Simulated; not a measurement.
# Stiffness of SbRu from strained cells

```xyz
2
Lattice="0.0000 2.6942 2.6942 2.6942 0.0000 2.6942 2.6942 2.6942 0.0000" Properties=species:S:1:pos:R:3 pbc="T T T"
Ru    0.0000    0.0000    0.0000
Sb    2.6942    2.6942    2.6942
```

Atom numbers follow the list: Ru1, Sb2.

The conventional cell has a = 5.388 Å, b = 5.388 Å, c = 5.388 Å, α = 90.00°, β = 90.00°, γ = 90.00°. Ru (atom 1) is surrounded by 6 Sb at 2.69 Å. Around Sb (atom 2) lie 6 Ru at 2.69 Å.

The structure comes from a relaxation in the same program, started in the rocksalt type, and has space group Fm-3m. Whether it is a known phase or the ground state wasn't checked.

Spin polarisation is left out, and whether a magnetic state lies lower isn't shown here.

No spin–orbit coupling, which matters for the heavy atoms here.

All numbers below come from DFT, PBE, all-electron LAPW, scalar-relativistic.

Sampling and basis: a Γ-centred 12×12×12 k mesh, Fermi–Dirac smearing of 0.08 eV, basis error target 0.5 meV/atom, no spin polarisation.

The unstrained cell is at 0.03 GPa. Large strains and very small stresses are left out. Each strain is applied once, with fractional coordinates held (clamped ions), and σ below is the change of stress, positive in tension. One finite strain gives stress–strain coefficients at this pressure with an error of the order of the strain times third-order constants, a few per cent for each per cent of strain. In a metal the k mesh adds noise of tens of per cent to soft shears.

Question: Estimate the stiffness probed by this change, and the stress that it gives: x and y strained by +2 %, z held.

Answer: σxx = 5.96 GPa, σzz = 2.19 GPa and εxx = εyy = 0.0200, so C12 = σzz/(2εxx) = 55 GPa and C11 + C12 = σxx/εxx = 298 GPa.

Question: Estimate the stiffness probed by this change, and the stress that it gives: xy engineering shear strain of +2 %.

Answer: σxy = -0.35 GPa and γxy = 2εxy = 0.0200, so C44 (clamped ions) = σxy/γxy = -18 GPa. It is negative: the cell is unstable to this strain.

Question: What do those two numbers (x and y strained by +2 %, z held) give for C11, and is the cell stable to tetragonal shear?

Answer: C11 = 298 − 55 = 243 GPa and C11 − C12 = 188 GPa: positive, so stable to it.

Timing: 3 timed runs behind this (inputs of 2 atoms) took 53 to 94 s of wall time each, on one thread of Arm Neoverse V1 or Arm Neoverse V2. Launch command: `dft run input.yaml --threads 1 --pin off --max-ram 2048MiB --backend cpu --events-out ev --progress --plain --runs-dir out`. The hosts were shared, and the program was a development build.
